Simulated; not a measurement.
Ag started midway between two neighbours in zincblende InAs, 65 atoms, charge 0

All numbers come from an electronic-structure code (PAW, plane waves, no spin–orbit coupling) at the single k point (¼, ¼, ¼) without its symmetry partners. The atoms were relaxed with PBEsol in a fixed cell; other functionals are single points on those atoms unless said otherwise. The valence top and gap of the host come from its small cell on a dense mesh, with the band extrema sought between the mesh points, lined up by the mean potential, PBEsol gap 0.00 eV, r²SCAN gap 0.14 eV.

Cell: a = 12.175 Å, b = 12.175 Å, c = 12.175 Å, α = 90.00°, β = 90.00°, γ = 90.00°.

Nearest atoms after relaxation, from the placed atom (for vacancies from the middle of the vacant sites): As at 2.70 Å, As at 2.72 Å, As at 2.72 Å, As at 2.72 Å, In at 3.07 Å, In at 3.08 Å, In at 3.08 Å, In at 3.10 Å.

Chemical potentials μ are those of reference phases of the elements at zero temperature by the same functional (the usual solids, diamond for C, grey Sn, and the molecules H2, N2, O2, F2, Cl2, Br2 and S8).

```tsv
functional	E(defect) − E(host) − Σ nμ + q·E_VBM (eV)	monopole (eV)	alignment (eV)	formation energy at E_F = VBM (eV)	moment (μB)	wall time, shared host
PBEsol	1.47	0.00	0.00	1.47	0.8	71 s on NVIDIA H100 (relaxation)
r²SCAN	1.98	0.00	0.00	1.98	1.0	19 s on NVIDIA H100
```

r²SCAN one-electron levels near the gap (the ten most localised at most), from the host's valence top:

```
level (eV)  spin  filling  atoms sharing it  element of the atom with most weight
     -0.16    up     1.00              48.8                                spread
     -0.16    up     1.00              48.8                                spread
     -0.16  down     1.00              48.8                                spread
     -0.16  down     1.00              48.8                                spread
```

All elements are taken at their own reference at once; growth conditions shift these energies, within the limits that competing phases set.

One k point and a cell of this size can leave errors of several tenths of an eV in such numbers.
